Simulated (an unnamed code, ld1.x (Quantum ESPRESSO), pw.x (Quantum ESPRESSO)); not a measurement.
**pw.x on bcc Al: one setting changed**

Potential: PAW, ld1.x (Quantum ESPRESSO) 7.5, PBE; core [Ne], reference 3s2 3p1; waves: 3s (bound): rcut 1.45, rcutus 1.90 bohr; 3s channel at 0.55 Ry: rcut 1.45, rcutus 1.90 bohr; 3p (bound): rcut 1.40, rcutus 2.86 bohr; 3p channel at 0.3 Ry: rcut 1.40, rcutus 2.86 bohr; 3d channel at 0.15 Ry: rcut 1.80, rcutus 2.15 bohr; local part: all-electron potential smoothed inside 1.55 bohr (lloc = -1); core correction: Bessel-smoothed model core, default radius (core density twice the valence density); augmentation: PSQ, inside the norm-conserving radii.

The reference run (k-mesh 14³, cutoffs 40/320 Ry, Fermi–Dirac 0.01 Ry, mixing_beta 0.4, conv_thr 1e-9, no spin) gives 0.16 GPa at 16.945 Å³/atom, where all-electron LAPW gives 0.07 GPa. This run, with its own iteration cap, changes nbnd to 1, a wrong or extreme entry chosen on purpose.

```
&control
  calculation='scf', prefix='x', pseudo_dir='./', outdir='./tmp', tstress=.true., disk_io='none'
/
&system
  ibrav=0, nat=1, ntyp=1, ecutwfc=40, ecutrho=320, nbnd=1,
  occupations='smearing', smearing='fd', degauss=0.01
/
&electrons
  conv_thr=1e-09, mixing_beta=0.4, electron_maxstep=70
/
ATOMIC_SPECIES
Al 1.0 Al.UPF
CELL_PARAMETERS angstrom
  -1.61805716 1.61805716 1.61805716
  1.61805716 -1.61805716 1.61805716
  1.61805716 1.61805716 -1.61805716
ATOMIC_POSITIONS crystal
Al 0.0000 0.0000 0.0000
K_POINTS automatic
14 14 14 0 0 0
```

```bash
pw.x < Al.scf.in > Al.scf.out
```

Question: How does the run end?

Answer: It stops with "setup: too few bands". There must be at least as many bands as half the electrons, and more with smearing.

```
Error in routine setup (1):
     too few bands
```

The run took about 0.1 s on one core of a shared host (Neoverse-V1, 32 threads, 247 GiB, load 22).
